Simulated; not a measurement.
**SnGeTe2: the cell at several levels of theory**

Cell and atoms of an ordered 4-atom cell of SnGeTe2 on the rocksalt lattice (P4/mmm) are relaxed in turn with PBE and r2SCAN. This is a trial cell built on a prototype, not taken from a measured structure, and it needn't be the compound's ground state.

The runs shown are made with an electronic-structure code. PAW datasets, plane waves, zero pressure. (Calculated; spin-unpolarised; the phase may be known or hypothetical.)

## (1) Starting point

This is the cell as the run starts from it, not yet at rest; its lengths are not the crystal's.

The symmetry is P4/mmm (No. 123, tetragonal); conventional cell a = 4.032 Å, c = 5.702 Å, 23.18 Å³ an atom. Ge has 6 Te at 2.85 Å; Te has 4 Sn at 2.85 Å and 2 Ge at 2.85 Å; Sn has 6 Te at 2.85 Å; Te has 4 Ge at 2.85 Å and 2 Sn at 2.85 Å.

Coordinates:

Space group P4/mmm (No. 123). a = 4.032 Å, b = 4.032 Å, c = 5.702 Å, α = 90.00°, β = 90.00°, γ = 90.00°
```
atom  site  symmetry       x       y       z
  Ge    1a     4/mmm  0.0000  0.0000  0.0000
  Te    1b     4/mmm  0.0000  0.0000  0.5000
  Sn    1d     4/mmm  0.5000  0.5000  0.5000
  Te    1c     4/mmm  0.5000  0.5000  0.0000
```

## (2) Relaxation with PBE

The input, input.yaml:

```yaml
crystal:
  lattice:
    - [4.0321710608, 0.0, 0.0]
    - [0.0, 4.0321710608, 0.0]
    - [0.0, 0.0, 5.702351]
  atoms:
    - { symbol: Ge, position: [0.0, 0.0, 0.0] }
    - { symbol: Te, position: [0.0, 0.0, 0.5] }
    - { symbol: Sn, position: [0.5, 0.5, 0.5] }
    - { symbol: Te, position: [0.5, 0.5, 0.0] }
kpoints:
  mp_grid: { grid: [6, 6, 4] }
hamiltonian:
  xc: pbe
scf:
  occupations: { method: fermi_dirac, width: 0.02 }
relax:
  f_tol: 0.005
  cell: {}
```

The run is started by

```bash
$ dft run input.yaml --threads 2 --pin off --max-ram 2211MiB --backend cpu --events-out ev --progress --plain --runs-dir out
```

Standard output:

```text
Warning: RAYON_NUM_THREADS=2 ignored (pool sized by the plan → 2); use --threads N
Engine: dft, aarch64-unknown-linux-gnu
Pseudopotentials: kind: paw
Pseudopotential: Ge, paw, valence charge 14, recommended cutoff 420 eV (normal), Ge.paw
Pseudopotential: Te, paw, valence charge 16, recommended cutoff 420 eV (normal), Te.paw
Pseudopotential: Sn, paw, valence charge 14, recommended cutoff 420 eV (normal), Sn.paw
Functional definition: PBE
  parameter kappa = 0.804
  parameter beta = 0.06672455060314922
  exchange = pbe_x(kappa = kappa, mu = beta*pi^2/3)
  correlation = pbe_c(beta = beta)
Crystal: 4 atoms, lattice volume = 92.711 Å³
Basis set: ecut = 420 eV, 1827 PW (Γ), exchange–correlation on 54×54×80 points (8 copies of the dense FFT grid, shifted against one another)
Bands: 36, of which v1, the nominal top of the filled ones, is band 30 counted from 1 (29 counted from 0)
Symmetry: 16 space group operations
Space group: P4/mmm (ITA 123), of the structure as read, at distance tolerance 4.5e-5 Å
k-points: 30 of 144
Non-local potential: Ge, projectors of the file, l = 0: 2, l = 1: 2, l = 2: 3, l = 3: 1
Non-local potential: Te, projectors of the file, l = 0: 2, l = 1: 2, l = 2: 2, l = 3: 2
Non-local potential: Sn, projectors of the file, l = 0: 2, l = 1: 2, l = 2: 2, l = 3: 2
PAW form: soft (Blöchl's): semilocal exchange-correlation on the pseudo side does not see the compensation charge
PAW one-centre angular grid: Ge, 590 points (default); XC on 64 Gauss nodes
PAW one-centre angular grid: Te, 590 points (default); XC on 64 Gauss nodes
PAW one-centre angular grid: Sn, 590 points (default); XC on 64 Gauss nodes
Initial density: superposition of atomic densities (neutral atoms: chi_scale 0, normalization atom), corrected by the library's trained network
Initial wavefunctions: pseudopotential atomic-orbital guess
Functional: x = pbe(κ = 0.804, μ = 0.2195149727645171), c = pbe(β = 0.06672455060314922)
SCF iter   1: F=—  HF=-24278.293104 eV  |F-HF|=—  |Δ(HF+E_count)|=         —  Δρ=1.77e-3  dr2=4.81e-3  ethr=1.77e-3  ⟨swp⟩=7.8  Hψ=4671  notcnv=0
preconditioner: auto → Resta (q_TF=auto, 2.537 Å⁻¹)  ε∞=4.4  [insulator: Δε(μ)=0.166 eV  Ē_g=9.305 eV  σ=0.020 eV  W_gap=0.65  n_scr=28 (ndim 8)  ℏωp=17.2 eV  f_vac=0.000  D(μ)=2.02/eV (n_scr^D=14)  ε∞_Penn≈4.4]
SCF iter   2: F=—  HF=-24278.289902 eV  |F-HF|=—  |Δ(HF+E_count)|=   3.20e-3  Δρ=1.08e-3  dr2=1.19e-3  ethr=8.02e-6  ⟨swp⟩=2.0  Hψ=2353  notcnv=0  defer=38
SCF iter   3: F=—  HF=-24278.289831 eV  |F-HF|=—  |Δ(HF+E_count)|=   7.05e-5  Δρ=3.00e-4  dr2=9.23e-5  ethr=1.98e-6  ⟨swp⟩=2.0  Hψ=1651  notcnv=0  defer=38
SCF iter   4: F=—  HF=-24278.289823 eV  |F-HF|=—  |Δ(HF+E_count)|=   8.31e-6  Δρ=1.08e-4  dr2=1.21e-5  ethr=1.54e-7  ⟨swp⟩=2.0  Hψ=1636  notcnv=0  defer=38
SCF iter   5: F=—  HF=-24278.289821 eV  |F-HF|=—  |Δ(HF+E_count)|=   1.71e-6  Δρ=3.47e-5  dr2=1.14e-6  ethr=2.02e-8  ⟨swp⟩=2.0  Hψ=1931  notcnv=0  defer=38
SCF iter   6: F=—  HF=-24278.289821 eV  |F-HF|=—  |Δ(HF+E_count)|=   3.20e-7  Δρ=1.40e-5  dr2=1.42e-7  ethr=1.90e-9  ⟨swp⟩=2.0  Hψ=1631  notcnv=0  defer=38
SCF iter   7: F=-24278.289821 eV  HF=-24278.289821 eV  |F-HF|=3.38e-9  |Δ(HF+E_count)|=   6.71e-8  Δρ=2.29e-6  dr2=4.25e-9  ethr=1.67e-10  ⟨swp⟩=4.8  Hψ=3520  notcnv=0
SCF 1 converged in 7 iterations: F = -24278.289821 eV  dr2 = 4.25e-9
relax step   1: F+E_penalty+E_count = -24278.28982120 eV  Δ(F+E_penalty+E_count) = +0.000e0 eV  max|allowed force component| = 2.103e-29 eV/Å  Δτ_max = 0.0000 Å  P = +20.585 GPa  Ω = 92.711 Å³  (7 SCF iters, dr2 threshold 1.00e-7 eV, accepted)
Crystal: 4 atoms, lattice volume = 106.433 Å³
Basis set: ecut = 420 eV, 2071 PW (Γ), exchange–correlation on 54×54×80 points (8 copies of the dense FFT grid, shifted against one another)
Initial density: handed on by an earlier stage of this run
Initial wavefunctions: those handed on with the density
iter 1 solved again at ethr=1.46e-4 eV; its pass at ethr=3.10e-3 eV (dr2=8.75e-2 eV) is discarded
SCF iter   1: F=—  HF=-24279.437446 eV  |F-HF|=—  |Δ(HF+E_count)|=         —  Δρ=6.12e-3  dr2=8.80e-2  ethr=1.46e-4  ⟨swp⟩=1.6  Hψ=6472  notcnv=0
preconditioner: auto → Kerker (q_TF=auto, 2.480 Å⁻¹)  [metal: Δε(μ)=0.006 eV  Ē_g=8.618 eV  σ=0.020 eV  W_gap=0.07  n_scr=28 (ndim 8)  ℏωp=16.1 eV  f_vac=0.010  D(μ)=0.70/eV (n_scr^D=2)]
SCF iter   2: F=—  HF=-24279.425377 eV  |F-HF|=—  |Δ(HF+E_count)|=   1.21e-2  Δρ=3.81e-3  dr2=3.50e-2  ethr=1.46e-4  ⟨swp⟩=2.0  Hψ=1258  notcnv=0
SCF iter   3: F=—  HF=-24279.419761 eV  |F-HF|=—  |Δ(HF+E_count)|=   5.62e-3  Δρ=1.10e-3  dr2=1.43e-3  ethr=5.83e-5  ⟨swp⟩=3.0  Hψ=2038  notcnv=0
SCF iter   4: F=—  HF=-24279.419454 eV  |F-HF|=—  |Δ(HF+E_count)|=   3.07e-4  Δρ=5.78e-4  dr2=6.22e-4  ethr=2.38e-6  ⟨swp⟩=2.0  Hψ=1701  notcnv=0
SCF iter   5: F=—  HF=-24279.419609 eV  |F-HF|=—  |Δ(HF+E_count)|=   1.55e-4  Δρ=2.43e-4  dr2=1.38e-4  ethr=1.04e-6  ⟨swp⟩=2.2  Hψ=1356  notcnv=0
SCF iter   6: F=—  HF=-24279.419660 eV  |F-HF|=—  |Δ(HF+E_count)|=   5.09e-5  Δρ=7.79e-5  dr2=1.19e-5  ethr=2.30e-7  ⟨swp⟩=3.0  Hψ=1829  notcnv=0
SCF iter   7: F=—  HF=-24279.419662 eV  |F-HF|=—  |Δ(HF+E_count)|=   2.16e-6  Δρ=2.28e-5  dr2=6.98e-7  ethr=1.98e-8  ⟨swp⟩=2.0  Hψ=1671  notcnv=0
SCF iter   8: F=-24279.419662 eV  HF=-24279.419662 eV  |F-HF|=1.02e-8  |Δ(HF+E_count)|=   2.63e-7  Δρ=4.26e-6  dr2=4.67e-8  ethr=6.67e-10  ⟨swp⟩=5.0  Hψ=3517  notcnv=0
SCF 2 converged in 8 iterations: F = -24279.419662 eV  dr2 = 4.67e-8
relax step   2: F+E_penalty+E_count = -24279.41966235 eV  Δ(F+E_penalty+E_count) = -1.130e0 eV  max|allowed force component| = 7.396e-32 eV/Å  Δτ_max = 0.0000 Å  P = +7.311 GPa  Ω = 106.433 Å³  energy of the carried Pulay correction = -3.471e-3 eV  (8 SCF iters, dr2 threshold 4.00e-7 eV, accepted)
Crystal: 4 atoms, lattice volume = 115.875 Å³
Basis set: ecut = 420 eV, 2277 PW (Γ), exchange–correlation on 54×54×80 points (8 copies of the dense FFT grid, shifted against one another)
iter 1 solved again at ethr=3.83e-5 eV; its pass at ethr=3.10e-3 eV (dr2=2.30e-2 eV) is discarded
SCF iter   1: F=—  HF=-24279.682287 eV  |F-HF|=—  |Δ(HF+E_count)|=         —  Δρ=2.93e-3  dr2=2.26e-2  ethr=3.83e-5  ⟨swp⟩=2.3  Hψ=6056  notcnv=0
preconditioner: auto → LDOS  [metal: Δε(μ)=0.021 eV  Ē_g=8.189 eV  σ=0.020 eV  W_gap=0.25  n_scr=28 (ndim 8)  ℏωp=15.4 eV  f_vac=0.013  D(μ)=0.82/eV (n_scr^D=2)  β→1.0]
SCF iter   2: F=—  HF=-24279.680519 eV  |F-HF|=—  |Δ(HF+E_count)|=   1.77e-3  Δρ=1.82e-3  dr2=9.49e-3  ethr=3.77e-5  ⟨swp⟩=3.7  Hψ=2054  notcnv=0
preconditioner: auto → Resta (q_TF=auto, 2.445 Å⁻¹)  ε∞=4.6  [insulator: Δε(μ)=0.286 eV  Ē_g=8.159 eV  σ=0.020 eV  W_gap=0.52  n_scr=28 (ndim 8)  ℏωp=15.4 eV  f_vac=0.009  D(μ)=0.80/eV (n_scr^D=2)  ε∞_Penn≈4.6  β→0.5]
SCF iter   3: F=—  HF=-24279.677481 eV  |F-HF|=—  |Δ(HF+E_count)|=   3.04e-3  Δρ=5.54e-4  dr2=5.85e-4  ethr=1.58e-5  ⟨swp⟩=3.6  Hψ=1927  notcnv=0
SCF iter   4: F=—  HF=-24279.677590 eV  |F-HF|=—  |Δ(HF+E_count)|=   1.09e-4  Δρ=1.74e-4  dr2=5.18e-5  ethr=9.75e-7  ⟨swp⟩=2.0  Hψ=1400  notcnv=0
SCF iter   5: F=—  HF=-24279.677655 eV  |F-HF|=—  |Δ(HF+E_count)|=   6.50e-5  Δρ=6.45e-5  dr2=5.25e-6  ethr=8.64e-8  ⟨swp⟩=2.0  Hψ=1680  notcnv=0
SCF iter   6: F=—  HF=-24279.677656 eV  |F-HF|=—  |Δ(HF+E_count)|=   1.04e-6  Δρ=2.28e-5  dr2=7.12e-7  ethr=8.75e-9  ⟨swp⟩=2.0  Hψ=1680  notcnv=0
SCF iter   7: F=-24279.677657 eV  HF=-24279.677657 eV  |F-HF|=8.63e-8  |Δ(HF+E_count)|=   1.15e-6  Δρ=5.84e-6  dr2=3.34e-8  ethr=6.67e-10  ⟨swp⟩=5.0  Hψ=3530  notcnv=0
SCF 3 converged in 7 iterations: F = -24279.677657 eV  dr2 = 3.34e-8
relax step   3: F+E_penalty+E_count = -24279.67765719 eV  Δ(F+E_penalty+E_count) = -2.580e-1 eV  max|allowed force component| = 7.691e-29 eV/Å  Δτ_max = 0.0000 Å  P = +1.832 GPa  Ω = 115.875 Å³  energy of the carried Pulay correction = -5.595e-3 eV  (7 SCF iters, dr2 threshold 4.00e-7 eV, accepted)
[... 10 lines left out ...]
relax step   4: F+E_penalty+E_count = -24279.69850727 eV  Δ(F+E_penalty+E_count) = -2.085e-2 eV  max|allowed force component| = 3.402e-29 eV/Å  Δτ_max = 0.0000 Å  P = -0.435 GPa  Ω = 121.144 Å³  energy of the carried Pulay correction = -6.701e-3 eV  (5 SCF iters, dr2 threshold 4.00e-7 eV, accepted)
[... 10 lines left out ...]
relax step   5: F+E_penalty+E_count = -24279.70021075 eV  Δ(F+E_penalty+E_count) = -1.703e-3 eV  max|allowed force component| = 6.183e-29 eV/Å  Δτ_max = 0.0000 Å  P = -0.020 GPa  Ω = 120.100 Å³  energy of the carried Pulay correction = -6.487e-3 eV  (5 SCF iters, dr2 threshold 4.00e-7 eV, accepted)
[... 14 lines left out ...]
relax step   6: F+E_penalty+E_count = -24279.71240106 eV  Δ(F+E_penalty+E_count) = -1.219e-2 eV  max|allowed force component| = 6.408e-29 eV/Å  Δτ_max = 0.0000 Å  P = +0.162 GPa  Ω = 120.100 Å³  stress off target by 1.79e-1 GPa  SCF on the basis re-selected at this cell (its energy is not comparable with the rows above)  (9 SCF iters)
[... 11 lines left out ...]
relax step   7: F+E_penalty+E_count = -24279.71255135 eV  Δ(F+E_penalty+E_count) = -1.503e-4 eV  max|allowed force component| = 7.100e-30 eV/Å  Δτ_max = 0.0000 Å  P = +0.015 GPa  Ω = 120.493 Å³  energy of the carried Pulay correction = -6.783e-5 eV  (5 SCF iters, dr2 threshold 8.03e-8 eV, accepted)
iter 1 solved again at ethr=1.24e-7 eV; its pass at ethr=3.10e-3 eV (dr2=7.44e-5 eV) is discarded
SCF iter   1: F=—  HF=-24279.712398 eV  |F-HF|=—  |Δ(HF+E_count)|=         —  Δρ=1.09e-4  dr2=3.16e-7  ethr=1.24e-7  ⟨swp⟩=3.7  Hψ=7421  notcnv=0
preconditioner: auto → Kerker (q_TF=auto, 2.429 Å⁻¹)  [metal: Δε(μ)=0.041 eV  Ē_g=7.983 eV  σ=0.020 eV  W_gap=0.46  n_scr=28 (ndim 8)  ℏωp=15.1 eV  f_vac=0.009  D(μ)=0.72/eV (n_scr^D=2)]
SCF iter   2: F=—  HF=-24279.712563 eV  |F-HF|=—  |Δ(HF+E_count)|=   1.64e-4  Δρ=5.52e-5  dr2=9.21e-8  ethr=5.26e-10  ⟨swp⟩=2.1  Hψ=1931  notcnv=0
SCF iter   3: F=—  HF=-24279.712625 eV  |F-HF|=—  |Δ(HF+E_count)|=   6.18e-5  Δρ=3.06e-6  dr2=5.72e-9  ethr=1.53e-10  ⟨swp⟩=2.0  Hψ=1192  notcnv=0
SCF iter   4: F=—  HF=-24279.712625 eV  |F-HF|=—  |Δ(HF+E_count)|=   1.28e-7  Δρ=1.18e-6  dr2=2.19e-9  ethr=9.53e-12  ⟨swp⟩=2.0  Hψ=1648  notcnv=0
SCF iter   5: F=—  HF=-24279.712625 eV  |F-HF|=—  |Δ(HF+E_count)|=   9.46e-9  Δρ=5.29e-7  dr2=5.76e-10  ethr=3.65e-12  ⟨swp⟩=2.0  Hψ=1678  notcnv=0
SCF iter   6: F=—  HF=-24279.712625 eV  |F-HF|=—  |Δ(HF+E_count)|=  4.91e-10  Δρ=1.83e-7  dr2=6.11e-11  ethr=1.00e-12  ⟨swp⟩=2.4  Hψ=1644  notcnv=0
SCF iter   7: F=-24279.712625 eV  HF=-24279.712625 eV  |F-HF|=7.28e-12  |Δ(HF+E_count)|=  4.00e-11  Δρ=6.02e-8  dr2=4.50e-12  ethr=1.00e-12  ⟨swp⟩=4.7  Hψ=3402  notcnv=0
SCF 8 converged in 7 iterations: F = -24279.712625 eV  dr2 = 4.50e-12
relax step   8: F+E_penalty+E_count = -24279.71262465 eV  Δ(F+E_penalty+E_count) = -7.330e-5 eV  max|allowed force component| = 2.367e-30 eV/Å  Δτ_max = 0.0000 Å  P = +0.014 GPa  Ω = 120.493 Å³  stress off target by 1.86e-2 GPa  SCF on the basis re-selected at this cell (its energy is not comparable with the rows above)  (7 SCF iters)
basis re-selected at this cell: Δ(F+E_penalty+E_count) = -7.330e-5 eV, ΔP = -0.001 GPa vs the last step (what re-selecting the basis moved, of the pressure what is left beyond the Pulay correction that the steps carried, after the strain that the cell walked since its last selection, with what the two solves' SCF thresholds leave and, on support functions, any second-order correction that the steps lacked; it is no measure of the basis error at this ecutwfc). This SCF's stress stands 1.86e-2 GPa from its target on what of the cell is left free (relax.cell.stress_tol is 5.00e-2 GPa) and its largest allowed force component is 2.37e-30 eV/Å (relax.f_tol is 5.00e-3 eV/Å): within both
SCF converged after 7 iterations
Free energy (F): -24279.712625 eV
Harris-Foulkes:  -24279.712625 eV  (|F-HF|=7.28e-12)
Internal energy: -24279.711717 eV  (E = F + TS)
E sigma→0 (E₀):  -24279.712171 eV
Entropy (-TS):   -0.000907 eV (-0.227 meV/atom)
Fermi energy:    9.131524 eV
--- Per-component energies (eV) ---
  E_band       = -772.653705
  E_kinetic    = 653.916050
  E_local      = -5774.060993  (includes V_loc(G=0)·N_el)
  E_nonlocal   = -240.153899
  E_hartree    = 3184.304800
  E_xc         = -706.227634
  E_vxc        = -367.675714  (∫ρ·V_xc dr)
  E_paw        = -15472.491760  (= ΣΔE_a)
  E_vpaw       = -1413.288801  (= ΣTr[D̂ρ^β])
  E_aug_tail   = -0.000056  (compensation charges beyond the density's cutoff)
  E_ewald      = -5924.998226
  E_smearing   = -0.000907  (= −TS)
  E_closure    = 0.000000  (closes the sum)
  Σ components = -24279.712625   (vs F -24279.712625, Δ=0.00e0)
--- Forces (eV/Å), atoms counted from 1 ---
  atom   1  Ge     0.00000000    -0.00000000     0.00000000
  atom   2  Te    -0.00000000     0.00000000     0.00000000
  atom   3  Sn    -0.00000000    -0.00000000     0.00000000
  atom   4  Te     0.00000000     0.00000000     0.00000000
  max |Σ_I F_I| component: 3.35e-30 eV/Å
--- Stress (GPa, compression-positive) ---
        0.012260       0.000000       0.000000
        0.000000       0.012260       0.000000
        0.000000       0.000000       0.018567
  P = ⅓ Tr σ = 0.0144 GPa (0.144 kbar)
--- Relaxed structure (6 steps of the walk, 6 accepted, 2 SCFs on fresh bases) ---
  F+E_penalty+E_count = -24279.71262465 eV   max|allowed force component| = 2.367e-30 eV/Å   (the final SCF, on the basis selected at the relaxed cell)
  cell:  # Å, volume = 120.4930 Å³
    - [4.396736717927545, 2.7023984169239103e-33, 0.0]
    - [2.7023984169239103e-33, 4.396736717927545, 0.0]
    - [0.0, 0.0, 6.233056582246734]
  atoms:
    - { symbol: Ge, position: [6.856759476334022e-36, 7.463139566077846e-37, 0.0] }
    - { symbol: Te, position: [-3.8481813387588895e-35, 2.2389418698233538e-36, 0.49999999999999994] }
    - { symbol: Sn, position: [0.5, 0.5, 0.49999999999999994] }
    - { symbol: Te, position: [0.5, 0.5, 0.0] }
```

Run time: 29 s. Hardware: 2 threads of an Arm CPU, shared host; peak memory 0.46 GiB.

The steps:

```
step  energy change (meV/atom)  largest force (eV/Å)  pressure (GPa)  volume (Å³/atom)
   1                       0.0                0.0000           20.58            23.178
   2                    -282.5                0.0000            7.31            26.608
   3                    -347.0                0.0000            1.83            28.969
   4                    -352.2                0.0000           -0.43            30.286
   5                    -352.6                0.0000           -0.02            30.025
   6                    -355.6                0.0000            0.16            30.025
   7                    -355.7                0.0000            0.01            30.123
   8                    -355.7                0.0000            0.01            30.123
```

Step 6 solves the same cell on a plane-wave basis chosen anew, so the energy can jump there without a move.

The table lists every geometry solved, with passes on a fresh basis, whose energies don't compare exactly with the rows above.

```
                       before   after    change
                a (Å)   4.032   4.397   +9.04 %
                c (Å)   5.702   6.233   +9.31 %
     volume (Å³/atom)  23.178  30.123  +29.97 %
shortest distance (Å)   2.851   3.109   +9.04 %
          space group  P4/mmm  P4/mmm      same
```

(Part 1 of 2 ends here.)
